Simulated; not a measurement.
The elements of this relaxed trial crystal are hidden behind letters.

```
lattice vectors (Å)
   6.1379    0.0000    0.0000
   0.0000    6.1379    0.0000
   0.0000    0.0000    6.1379
fractional positions
X 0.5000 0.0000 0.0000
X 0.0000 0.5000 0.0000
X 0.0000 0.0000 0.5000
X 0.5000 0.0000 0.5000
X 0.5000 0.5000 0.5000
X 0.0000 0.5000 0.5000
X 0.5000 0.5000 0.0000
Z 0.0000 0.0000 0.0000
```

Level of theory: DFT PBE, scalar-relativistic, plane waves, PAW. The final run on the 8-atom cell used 420 eV, a Γ-centred 6×6×6 mesh, 0.10 eV smearing and no spin polarisation.

| Quantity | Value |
| --- | --- |
| Space group | Pm-3m (No. 221) |
| Conventional cell | a = 6.138 Å |
| Volume per atom | 28.90 Å³ |
| Density | 6.35 g/cm³ |
| Formation energy | +0.10 eV/atom |
| Gap on the 6×6×6 mesh of the 8-atom cell | 0 eV (a metal) |

Energies are uncorrected and count from the elements' standard states at the same level.

Question: X is a p-block element of period 5 and Z is a p-block element of period 3. Which elements are they?

Answer: X = Sb, Z = S, so the formula is Sb7S. Density times volume gives a mean mass of 6.35 × 28.90/1.6605 = 110.5 u per atom, and this set has 110.5 u. Around Sb on a site of symmetry 4/mmm lie 2 S at 3.07 Å and 4 Sb at 3.07 Å; around Sb on a second site of symmetry 4/mmm lie 6 Sb at 3.07 Å; S has 6 Sb at 3.07 Å; 1 more site not described. Other sets within the hints have nearly the same mass, so mass alone doesn't settle it; this one was computed.

Spin–orbit coupling, which can matter for Sb, is left out. A structure relaxed within its symmetry needn't be a true minimum. Another cell of the same search, in R-3m, lies 50 meV/atom lower, so this cell isn't the stable form at this level.

Cost: 3 of the runs behind this (PBE cell relaxation; inputs of 8 to 16 atoms) needed 43 s to 29 min of wall time each, on one thread of Intel Xeon at 2.5 GHz (Skylake/Cascade Lake). Launch command: `dft run input.yaml --threads 1 --pin off --max-ram 2560MiB --backend cpu --events-out ev --progress --plain --runs-dir out`. The hosts were shared, and the program was a development build.
